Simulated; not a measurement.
# Mg/GaN/Zr: conductance against the thickness of the layer, part 4 of 5

How fast does the current through Mg/GaN/Zr fall with each added layer? The lower electrode is Mg hcp(0001), the upper one Zr hcp(0001); the barrier is GaN wurtzite(0001) (whole bilayers). In the first transport cell, after relaxation, the nearest pair of electrode and barrier is Mg–N at 2.42 Å, at a slant, at the lower face and Zr–Ga at 3.00 Å, at a slant, at the upper one. All share a net of side 3.205 Å, which strains the lower electrode by +0.5 %, the upper one by -0.8 % and the barrier by -0.5 %, against typed lattice constants near PBE's. The first steps treat the bulk electrodes alone.

PBE DFT, plane waves, PAW files (the session's first sound run).

So far, transmission at the Fermi level (a spin, zone mean): step 5 (transmission over a wide range of energy) 0.00989. Also channels of the lower lead: step 5 0.799.

## Step 6: Conductance on a fine mesh, atomic planes in the barrier 4, gap between the electrodes 7.42 Å

Level of this step: PBE DFT, plane waves, PAW files; ballistic transmission by layer matching between semi-infinite leads.

System of this step: Mg/GaN/Zr. The cell holds 26 atoms: 11 Mg, 2 N, 2 Ga and 11 Zr. Its edges and angles: a = 3.205 Å, b = 3.205 Å, c = 73.138 Å, α = 90.0°, β = 90.0°, γ = 120.0°. Regions: left electrode, 11 atoms (11 Mg); barrier, 4 atoms (2 N and 2 Ga); right electrode, 11 atoms (11 Zr). Vacuum lies along c.

The conductance needs T(E) within ten thermal energies of the Fermi level, on steps under 1.5 kT, and a finer mesh (30×30), since the current can rest on few wavevectors.

input.yaml reads:

```yaml
crystal:
  lattice:
    - [3.205, 0.0, 0.0]
    - [-1.6025, 2.7756114191, 0.0]
    - [0.0, 0.0, 73.138375828]
  atoms:
    - { symbol: Mg, position: [0.33333333, 0.66666667, 0.0957089889] }
    - { symbol: Mg, position: [0.0, 0.0, 0.130983263] }
    - { symbol: Mg, position: [0.33333333, 0.66666667, 0.1662575372] }
    - { symbol: Mg, position: [0.0, 0.0, 0.2015318113] }
    - { symbol: Mg, position: [0.33333333, 0.66666667, 0.2368060854] }
    - { symbol: Mg, position: [0.0, 0.0, 0.2720803596] }
    - { symbol: Mg, position: [0.33333333, 0.66666667, 0.3073546337] }
    - { symbol: Mg, position: [0.0, 0.0, 0.3426289078] }
    - { symbol: Mg, position: [0.33333333, 0.66666667, 0.377903182] }
    - { symbol: Mg, position: [0.0, 0.0, 0.4131774561] }
    - { symbol: Mg, position: [0.33333333, 0.66666667, 0.4472833567] }
    - { symbol: "N", position: [0.66666667, 0.33333333, 0.4686677819] }
    - { symbol: Ga, position: [0.0, 0.0, 0.4796985394] }
    - { symbol: "N", position: [0.0, 0.0, 0.5061812944] }
    - { symbol: Ga, position: [0.66666667, 0.33333333, 0.5163934739] }
    - { symbol: Zr, position: [0.0, 0.0, 0.5487587544] }
    - { symbol: Zr, position: [0.66666667, 0.33333333, 0.5836487047] }
    - { symbol: Zr, position: [0.0, 0.0, 0.6192756276] }
    - { symbol: Zr, position: [0.66666667, 0.33333333, 0.6549025505] }
    - { symbol: Zr, position: [0.0, 0.0, 0.6905294735] }
    - { symbol: Zr, position: [0.66666667, 0.33333333, 0.7261563964] }
    - { symbol: Zr, position: [0.0, 0.0, 0.7617833194] }
    - { symbol: Zr, position: [0.66666667, 0.33333333, 0.7974102423] }
    - { symbol: Zr, position: [0.0, 0.0, 0.8330371652] }
    - { symbol: Zr, position: [0.66666667, 0.33333333, 0.8686640882] }
    - { symbol: Zr, position: [0.0, 0.0, 0.9042910111] }
kpoints:
  mp_grid: { grid: [12, 12, 1] }
scf:
  occupations: { method: fermi_dirac, width: 0.1 }
  max_iter: 150
hamiltonian:
  xc: pbe
output:
  transmission:
    kmesh: [30, 30]
    e_range: [-0.26, 0.27]
    de: 0.0375
    leads: [[4, 6], [20, 22]]
```

On the command line:

```console
> dft run input.yaml --threads 4 --pin off --max-ram 10240MiB --backend cpu --events-out ev --progress --plain --runs-dir out
```

Numbers of over 12 decimals in the logs are rounded to 6 here.

What it wrote:

```text
[...]
Crystal: 26 atoms, lattice volume = 650.627 Å³
Basis set: ecut = 420 eV, 12893 PW (Γ)
Bands: 167, of which v1, the nominal top of the filled ones, is band 139 counted from 1 (138 counted from 0)
Symmetry: 6 space group operations
[...]
k-points: 19 of 144 (time reversal used)
[...]
SCF iter   1: F=—  HF=-75518.725666 eV  |F-HF|=—  |Δ(HF+E_count)|=         —  Δρ=5.10e-3  dr2=7.44e1  ethr=1.77e-3  ⟨swp⟩=11.7  Hψ=15867  notcnv=0
[...]
SCF iter   9: F=-75518.593626 eV  HF=-75518.593626 eV  |F-HF|=4.92e-8  |Δ(HF+E_count)|=   1.96e-7  Δρ=1.77e-6  dr2=9.69e-8  ethr=3.60e-11  ⟨swp⟩=8.3  Hψ=10248  notcnv=0
SCF 1 converged in 9 iterations: F = -75518.593626 eV  dr2 = 9.69e-8
[...]
transmission: 574 of 5642 steps passed
transmission: 1132 of 5642 steps passed
[...]
transmission: 5642 of 5642 steps passed
SCF converged after 9 iterations
Free energy (F): -75518.593626 eV
[...]
Internal energy: -75517.983972 eV  (E = F + TS)
E sigma→0 (E₀):  -75518.288799 eV
Entropy (-TS):   -0.609655 eV (-23.448 meV/atom)
Fermi energy:    7.915703 eV
[...]
--- Band table (eV; the first three rows and the last of 19) ---
  k-point 0: bands = [... 135 lower, 8.3755, 8.4097, 8.5117, 8.6617, 8.6939, 8.7145, 8.7145, 8.7217, ... 24 higher]
  k-point 1: bands = [... 135 lower, 8.2546, 8.3039, 8.3670, 8.3897, 8.4366, 8.4911, 8.5128, 8.5558, ... 24 higher]
  k-point 2: bands = [... 135 lower, 7.8248, 7.8644, 7.9024, 7.9343, 8.0238, 8.1047, 8.2330, 8.2956, ... 24 higher]
  k-point 18: bands = [... 135 lower, 7.6550, 7.6767, 7.7742, 7.8184, 7.8998, 7.9308, 7.9457, 7.9636, ... 24 higher]
--- Transmission ---
  basis      : 85 plane waves across, 62 finite elements along
  points     : 91, standing for a mesh of 30 x 30
  filling    : by the input's occupations and mesh, since the crystals that have channels conduct as metals do. If one of these is a semiconductor, that mesh has misplaced its level
[...]
filled         : 35.1 meV under the level at which it is neutral
    channels       : 8.877778e-1 a spin
    conductance    : 7.6631e14 S/m² at 300 K; may be off by some 0.0 % by where its bands' edges are placed, 7.8 % from the k-mesh, 1.2 % from the distance to neutral
    slowest decay  : 0.0095 /Å at (0.3000, 0.0000)
[...]
filled         : 41.1 meV under the level at which it is neutral
    channels       : 6.688889e-1 a spin
[...]
slowest decay  : 0.0279 /Å at (0.3333, 0.1667)
  junction   : crystal 0 to crystal 1, 19.31 to 49.90 Å
    transmission   : 3.006910e-2 a spin
    conductance    : 2.6182e13 S/m² at 300 K (2.4694e13 on every other point, 2.6252e13 on every other energy)
    error estimate : 0.3 % from the energy spacing and 2.9 % from band edges of the leads and from resonances (wavevectors taken as independent; lower de), 7.6 % from the k-mesh, 14.4 % from the steps of its leads' Hamiltonians or their offsets (lay more layers), 1.8 % from the distance to neutral
    resistance     : 3.6708e-2 Ω µm² beyond half of each lead's own
```

The job ended after 10 min (4 threads of Arm Neoverse N1, shared host; peak memory 3.2 GiB).

This step gave:

| Item | Value |
| --- | --- |
| free energy | -75518.5936 eV |
| Fermi energy | 7.916 eV |
| transmission at the Fermi level (a spin, zone mean) | 0.03007 |
| channels of the lower lead | 0.8878 |
| channels of the upper lead | 0.6689 |
| ballistic conductance of the lower lead | 7.66e14 S/m² |
| potential step in the upper lead | 23.6 meV |
| ballistic conductance of the upper lead | 5.98e14 S/m² |
| junction conductance | 2.62e13 S/m² |
| error estimates by source, in the log's order | 0.3, 2.9, 7.6, 14.4, 1.8 % |
| resistance-area product beyond the leads | 0.03671 Ω um² |

One spin. Transmission, zone mean against energy, zero at the Fermi level:

```tsv
energy (eV)	transmission, zone mean
-0.260	0.0345
-0.223	0.0380
-0.185	0.0380
-0.147	0.0358
-0.110	0.0323
-0.072	0.0313
-0.035	0.0310
0.003	0.0301
0.040	0.0291
0.077	0.0288
0.115	0.0302
0.152	0.0338
0.190	0.0420
0.228	0.0443
0.265	0.0503
```

One spin. The open channels, zone mean by energy, zero at the Fermi level:

```tsv
energy (eV)	lower lead	upper lead
-0.260	0.841	0.463
-0.223	0.881	0.49
-0.185	0.888	0.517
-0.147	0.814	0.51
-0.110	0.841	0.537
-0.072	0.868	0.573
-0.035	0.854	0.629
0.003	0.888	0.669
0.040	0.908	0.753
0.077	0.888	0.847
0.115	0.928	0.987
0.152	0.988	1.06
0.190	0.961	1.23
0.228	1.01	1.34
0.265	0.943	1.33
```

Transmission over k1 and k2. At 0.0025 eV from the Fermi level.

Ten even steps from '0' (0.000) to '9' (0.319), each cell a mean:
```
000000000000000000000000000000
000000000000000000000000000000
000000000000000000000000000000
000000000000000000000000000000
000000000000000000000000000000
000000000000000000000000000000
000000000024542200000000000000
000000000168999841000000000000
000000000389998998400000000000
000000000179976689940000000000
000000000069975458984000000000
000000000005997657997000000000
000000000000599888998200000000
000000000000037999997200000000
000000000000000346653000000000
000000000000000000100000000000
000000000000000000000000000000
000000000000000000000000000000
000000000000000000000000000000
000000000000000000000000000000
000000000000000000000000000000
000000000000000000000000000000
```
Columns: k1 (b1) from -0.5 to 0.467; rows upwards: k2 (b2) from -0.5 to 0.467.

G = 2.6e13 S/m² (1/G = 0.0382 Ω µm²). The largest error estimate is 14 %, from the leads' potential steps. In the worse lead the potential repeats within 25.8 meV, which the program flags as too much for a lead, so G carries that doubt. By hand, Landauer's formula with T at one energy: G = (e²/h) ΣT / A = 3.874e-5 S × 0.0601 / 8.896 Å² = 2.6e13 S/m², with T summed over both spins. The printed value averages T over the Fermi window and is 1.00 times this.

## Step 7: Conductance on a fine mesh, 30 atoms

System of this step: Mg/GaN/Zr. The cell holds 30 atoms: 11 Mg, 4 N, 4 Ga and 11 Zr. Cell: a = 3.205 Å, b = 3.205 Å, c = 78.408 Å, α = 90.0°, β = 90.0°, γ = 120.0°. Regions: left electrode, 11 atoms (11 Mg); barrier, 8 atoms (4 N and 4 Ga); right electrode, 11 atoms (11 Zr). Vacuum lies along c.

Barrier layers are added or taken out in the middle, and the relaxed faces stay.

input.yaml reads:

```yaml
crystal:
  lattice:
    - [3.205, 0.0, 0.0]
    - [-1.6025, 2.7756114191, 0.0]
    - [0.0, 0.0, 78.408205953]
  atoms:
    - { symbol: Mg, position: [0.33333333, 0.66666667, 0.0892763699] }
    - { symbol: Mg, position: [0.0, 0.0, 0.1221798535] }
    - { symbol: Mg, position: [0.33333333, 0.66666667, 0.1550833371] }
    - { symbol: Mg, position: [0.0, 0.0, 0.1879868207] }
    - { symbol: Mg, position: [0.33333333, 0.66666667, 0.2208903043] }
    - { symbol: Mg, position: [0.0, 0.0, 0.2537937879] }
    - { symbol: Mg, position: [0.33333333, 0.66666667, 0.2866972715] }
    - { symbol: Mg, position: [0.0, 0.0, 0.3196007551] }
    - { symbol: Mg, position: [0.33333333, 0.66666667, 0.3525042387] }
    - { symbol: Mg, position: [0.0, 0.0, 0.3854077223] }
    - { symbol: Mg, position: [0.33333333, 0.66666667, 0.417221359] }
    - { symbol: "N", position: [0.66666667, 0.33333333, 0.437168533] }
    - { symbol: Ga, position: [0.0, 0.0, 0.4474579113] }
    - { symbol: "N", position: [0.0, 0.0, 0.4721607553] }
    - { symbol: Ga, position: [0.66666667, 0.33333333, 0.4810222345] }
    - { symbol: "N", position: [0.66666667, 0.33333333, 0.5057631046] }
    - { symbol: Ga, position: [0.0, 0.0, 0.5146464401] }
    - { symbol: "N", position: [0.0, 0.0, 0.5393709416] }
    - { symbol: Ga, position: [0.66666667, 0.33333333, 0.5488967586] }
    - { symbol: Zr, position: [0.0, 0.0, 0.5790867626] }
    - { symbol: Zr, position: [0.66666667, 0.33333333, 0.6116317528] }
    - { symbol: Zr, position: [0.0, 0.0, 0.6448641836] }
    - { symbol: Zr, position: [0.66666667, 0.33333333, 0.6780966144] }
    - { symbol: Zr, position: [0.0, 0.0, 0.7113290452] }
    - { symbol: Zr, position: [0.66666667, 0.33333333, 0.744561476] }
    - { symbol: Zr, position: [0.0, 0.0, 0.7777939068] }
    - { symbol: Zr, position: [0.66666667, 0.33333333, 0.8110263376] }
    - { symbol: Zr, position: [0.0, 0.0, 0.8442587684] }
    - { symbol: Zr, position: [0.66666667, 0.33333333, 0.8774911993] }
    - { symbol: Zr, position: [0.0, 0.0, 0.9107236301] }
kpoints:
  mp_grid: { grid: [12, 12, 1] }
scf:
  occupations: { method: fermi_dirac, width: 0.1 }
  max_iter: 150
hamiltonian:
  xc: pbe
output:
  transmission:
    kmesh: [30, 30]
    e_range: [-0.26, 0.27]
    de: 0.0375
    leads: [[4, 6], [24, 26]]
```

What it wrote:

```text
[...]
Crystal: 30 atoms, lattice volume = 697.506 Å³
Basis set: ecut = 420 eV, 13835 PW (Γ)
Bands: 189, of which v1, the nominal top of the filled ones, is band 157 counted from 1 (156 counted from 0)
Symmetry: 6 space group operations
[...]
k-points: 19 of 144 (time reversal used)
[...]
SCF iter   1: F=—  HF=-83854.706678 eV  |F-HF|=—  |Δ(HF+E_count)|=         —  Δρ=6.52e-3  dr2=2.42e2  ethr=1.77e-3  ⟨swp⟩=11.5  Hψ=18712  notcnv=0  defer=1
[...]
SCF iter  11: F=-83854.342201 eV  HF=-83854.342201 eV  |F-HF|=1.57e-8  |Δ(HF+E_count)|=   2.53e-8  Δρ=9.78e-7  dr2=3.23e-8  ethr=3.18e-11  ⟨swp⟩=3.0  Hψ=5795  notcnv=0
SCF 1 converged in 11 iterations: F = -83854.342201 eV  dr2 = 3.23e-8
[...]
transmission: 610 of 6006 steps passed
transmission: 1204 of 6006 steps passed
[...]
transmission: 6006 of 6006 steps passed
SCF converged after 11 iterations
Free energy (F): -83854.342201 eV
[...]
Internal energy: -83853.729101 eV  (E = F + TS)
E sigma→0 (E₀):  -83854.035651 eV
Entropy (-TS):   -0.613100 eV (-20.437 meV/atom)
Fermi energy:    8.130695 eV
[...]
--- Band table (eV; the first three rows and the last of 19) ---
  k-point 0: bands = [... 153 lower, 8.4681, 8.6145, 8.7180, 8.8692, 8.9119, 8.9235, 8.9303, 8.9303, ... 28 higher]
  k-point 1: bands = [... 153 lower, 8.4357, 8.5003, 8.5284, 8.5824, 8.6059, 8.6668, 8.7300, 8.7670, ... 28 higher]
  k-point 2: bands = [... 153 lower, 8.0404, 8.0863, 8.0970, 8.1237, 8.2428, 8.3251, 8.4534, 8.5193, ... 28 higher]
  k-point 18: bands = [... 153 lower, 7.8683, 7.8907, 8.0192, 8.0889, 8.1123, 8.1460, 8.1611, 8.1799, ... 28 higher]
--- Transmission ---
  basis      : 85 plane waves across, 66 finite elements along
  points     : 91, standing for a mesh of 30 x 30
[...]
filled         : 35.8 meV under the level at which it is neutral
    channels       : 8.877778e-1 a spin
[...]
slowest decay  : 0.0093 /Å at (0.3000, 0.0000)
[...]
filled         : 41.3 meV under the level at which it is neutral
    channels       : 6.688889e-1 a spin
[...]
slowest decay  : 0.0280 /Å at (0.3333, 0.1667)
  junction   : crystal 0 to crystal 1, 19.31 to 55.17 Å
    transmission   : 9.932557e-3 a spin
[...]
resistance     : 1.1611e-1 Ω µm² beyond half of each lead's own
```

The job ended after 14 min (4 threads; peak memory 3.7 GiB; 36 min of CPU time).

Numbers from this step:

```yaml
free_energy: -83854.3422 eV
fermi_energy: 8.131 eV
transmission_at_the_fermi_level_a_spin_zone_mean: 0.009933
potential_step_in_the_upper_lead: 25 meV
junction_conductance: 8.50e12 S/m²
error_estimates_by_source_in_the_log_s_order: 0.3, 1.4, 6, 11.1, 4.6 %
resistance_area_product_beyond_the_leads: 0.1161 Ω um²
```

One spin. Table of transmission, zone mean by energy, zero at the Fermi level:

```tsv
energy (eV)	transmission, zone mean
-0.260	0.00590
-0.223	0.00617
-0.185	0.00619
-0.147	0.00709
-0.110	0.00777
-0.072	0.00850
-0.035	0.00942
0.003	0.00993
0.040	0.0103
0.077	0.0106
0.115	0.0108
0.152	0.0109
0.190	0.0109
0.228	0.0109
0.265	0.0112
```

One spin. Table of open channels, zone mean by energy, zero at the Fermi level:

```tsv
energy (eV)	lower lead	upper lead
-0.260	0.841	0.463
-0.223	0.881	0.49
-0.185	0.901	0.517
-0.147	0.814	0.51
-0.110	0.841	0.537
-0.072	0.868	0.573
-0.035	0.854	0.629
0.003	0.888	0.669
0.040	0.908	0.753
0.077	0.888	0.847
0.115	0.928	0.987
0.152	0.988	1.06
0.190	0.961	1.23
0.228	1.02	1.34
0.265	0.957	1.33
```

Transmission over k1 and k2. At 0.0025 eV from the Fermi level; zeros and values more than six decades under the largest are shown at that floor.

log10 of the mean of each cell; the least values stand at a floor. Values, 12 rows by 16 columns:
```
-6.7 -6.7 -6.7 -4.5 -3.9 -4.4 -6.7 -6.7 -6.7 -6.7 -3.9 -4.1 -4.1 -4.5 -3.9 -4.3
-6.7 -6.7 -6.7 -6.7 -6.7 -6.7 -6.7 -6.7 -6.7 -6.7 -4.4 -4.6 -4.5 -4.0 -4.5 -4.3
-3.5 -4.9 -6.7 -6.7 -6.7 -6.7 -6.7 -6.7 -6.7 -6.7 -6.7 -3.6 -3.7 -4.1 -4.2 -4.0
-3.6 -4.9 -6.7 -6.7 -6.7 -2.5 -2.0 -2.0 -2.7 -6.7 -6.7 -4.7 -3.8 -4.2 -3.8 -3.9
-6.7 -6.7 -6.7 -6.7 -3.3 -1.6 -1.0 -0.9 -1.0 -1.6 -3.0 -6.7 -6.7 -6.7 -6.7 -6.7
-6.7 -6.7 -6.7 -6.7 -4.2 -1.7 -0.9 -0.7 -0.7 -0.9 -1.6 -3.2 -6.7 -6.7 -6.7 -6.7
-6.7 -6.7 -6.7 -6.7 -6.7 -3.0 -1.5 -0.9 -0.7 -0.7 -1.1 -2.3 -6.7 -6.7 -6.7 -6.7
-6.7 -3.7 -4.5 -6.7 -6.7 -6.7 -3.1 -1.8 -1.2 -1.1 -1.4 -2.4 -6.7 -6.7 -6.7 -6.7
-3.6 -5.0 -6.7 -3.7 -3.7 -4.7 -6.7 -6.7 -6.7 -3.1 -3.3 -6.7 -6.7 -6.7 -6.7 -3.8
-3.8 -4.4 -4.0 -4.0 -3.9 -4.1 -6.7 -6.7 -6.7 -6.7 -6.7 -6.7 -6.7 -6.7 -6.7 -4.5
-6.7 -3.8 -4.4 -4.1 -5.6 -3.7 -6.7 -6.7 -6.7 -6.7 -6.7 -6.7 -6.7 -6.7 -6.7 -6.7
-6.7 -4.3 -4.8 -3.7 -3.7 -3.9 -6.7 -6.7 -6.7 -6.7 -6.7 -3.6 -3.6 -4.2 -6.7 -6.7
```
Columns: k1 (b1) from -0.5 to 0.467; rows upwards: k2 (b2) from -0.5 to 0.467.

G = 8.5e12 S/m² (1/G = 0.118 Ω µm²), 0.32 times the step before of this kind. The largest error estimate is 11 %, from the leads' potential steps. In the worse lead the potential repeats within 25.8 meV, which the program flags as too much for a lead, so G carries that doubt.

## Step 8: Conductance on a fine mesh, atomic planes in the barrier 12, gap between the electrodes 17.96 Å

System of this step: Mg/GaN/Zr. The cell holds 34 atoms: 11 Mg, 6 N, 6 Ga and 11 Zr. Cell: a = 3.205 Å, b = 3.205 Å, c = 83.678 Å, α = 90.0°, β = 90.0°, γ = 120.0°. Regions: left electrode, 11 atoms (11 Mg); barrier, 12 atoms (6 N and 6 Ga); right electrode, 11 atoms (11 Zr). Vacuum lies along c.

Barrier layers are added or taken out in the middle, and the relaxed faces stay.

input.yaml reads:

```yaml
crystal:
  lattice:
    - [3.205, 0.0, 0.0]
    - [-1.6025, 2.7756114191, 0.0]
    - [0.0, 0.0, 83.678036078]
  atoms:
    - { symbol: Mg, position: [0.33333333, 0.66666667, 0.083653971] }
    - { symbol: Mg, position: [0.0, 0.0, 0.1144852768] }
    - { symbol: Mg, position: [0.33333333, 0.66666667, 0.1453165826] }
    - { symbol: Mg, position: [0.0, 0.0, 0.1761478883] }
    - { symbol: Mg, position: [0.33333333, 0.66666667, 0.2069791941] }
    - { symbol: Mg, position: [0.0, 0.0, 0.2378104999] }
    - { symbol: Mg, position: [0.33333333, 0.66666667, 0.2686418057] }
    - { symbol: Mg, position: [0.0, 0.0, 0.2994731115] }
    - { symbol: Mg, position: [0.33333333, 0.66666667, 0.3303044173] }
    - { symbol: Mg, position: [0.0, 0.0, 0.3611357231] }
    - { symbol: Mg, position: [0.33333333, 0.66666667, 0.3909458178] }
    - { symbol: "N", position: [0.66666667, 0.33333333, 0.4096367695] }
    - { symbol: Ga, position: [0.0, 0.0, 0.4192781488] }
    - { symbol: "N", position: [0.0, 0.0, 0.4424252705] }
    - { symbol: Ga, position: [0.66666667, 0.33333333, 0.4507286762] }
    - { symbol: "N", position: [0.66666667, 0.33333333, 0.4739114292] }
    - { symbol: Ga, position: [0.0, 0.0, 0.4822353147] }
    - { symbol: "N", position: [0.0, 0.0, 0.50540273] }
    - { symbol: Ga, position: [0.66666667, 0.33333333, 0.5137061357] }
    - { symbol: "N", position: [0.66666667, 0.33333333, 0.5368888887] }
    - { symbol: Ga, position: [0.0, 0.0, 0.5452127742] }
    - { symbol: "N", position: [0.0, 0.0, 0.5683801894] }
    - { symbol: Ga, position: [0.66666667, 0.33333333, 0.5773060947] }
    - { symbol: Zr, position: [0.0, 0.0, 0.6055948089] }
    - { symbol: Zr, position: [0.66666667, 0.33333333, 0.6360901983] }
    - { symbol: Zr, position: [0.0, 0.0, 0.6672297351] }
    - { symbol: Zr, position: [0.66666667, 0.33333333, 0.6983692718] }
    - { symbol: Zr, position: [0.0, 0.0, 0.7295088086] }
    - { symbol: Zr, position: [0.66666667, 0.33333333, 0.7606483453] }
    - { symbol: Zr, position: [0.0, 0.0, 0.7917878821] }
    - { symbol: Zr, position: [0.66666667, 0.33333333, 0.8229274188] }
    - { symbol: Zr, position: [0.0, 0.0, 0.8540669555] }
    - { symbol: Zr, position: [0.66666667, 0.33333333, 0.8852064923] }
    - { symbol: Zr, position: [0.0, 0.0, 0.916346029] }
kpoints:
  mp_grid: { grid: [12, 12, 1] }
scf:
  occupations: { method: fermi_dirac, width: 0.1 }
  max_iter: 150
hamiltonian:
  xc: pbe
output:
  transmission:
    kmesh: [30, 30]
    e_range: [-0.26, 0.27]
    de: 0.0375
    leads: [[4, 6], [28, 30]]
```

What it wrote:

```text
[...]
Crystal: 34 atoms, lattice volume = 744.386 Å³
Basis set: ecut = 420 eV, 14727 PW (Γ)
Bands: 210, of which v1, the nominal top of the filled ones, is band 175 counted from 1 (174 counted from 0)
Symmetry: 6 space group operations
[...]
k-points: 19 of 144 (time reversal used)
[...]
channels       : 8.877778e-1 a spin
[...]
slowest decay  : 0.0093 /Å at (0.3000, 0.0000)
[...]
filled         : 41.3 meV under the level at which it is neutral
    channels       : 6.688889e-1 a spin
[...]
slowest decay  : 0.0280 /Å at (0.3333, 0.1667)
  junction   : crystal 0 to crystal 1, 19.31 to 60.44 Å
    transmission   : 2.680328e-3 a spin
[...]
resistance     : 4.3789e-1 Ω µm² beyond half of each lead's own
[key lines of the parts left out:]
SCF converged after 12 iterations
Free energy (F): -92190.142728 eV
Fermi energy:    8.313836 eV
```

Run time: 14 min. Hardware: 4 threads; peak memory 4.3 GiB; 41 min of CPU time.

One spin. The transmission, zone mean by energy, zero at the Fermi level:

```tsv
energy (eV)	transmission, zone mean
-0.260	0.00107
-0.223	0.00112
-0.185	0.00110
-0.147	0.00152
-0.110	0.00188
-0.072	0.00218
-0.035	0.00251
0.003	0.00268
0.040	0.00278
0.077	0.00285
0.115	0.00290
0.152	0.00293
0.190	0.00295
0.228	0.00295
0.265	0.00297
```

G = 2.3e12 S/m² (1/G = 0.439 Ω µm²), 0.27 times the step before of this kind. The largest error estimate is 9.2 %, from the leads' potential steps. In the worse lead the potential repeats within 25.9 meV, which the program flags as too much for a lead, so G carries that doubt.

(Part 4 of 5 ends here.)

[Logs are printed without paths, hosts, clocks, repeated set-up lines and the standing remarks that a program may print on its own settings, such as how far it seeks lower states.]

[Hosts, paths, dates, database ids (printed as entryN), source tags and the programs' standing remarks are cut or masked in the printed files.]
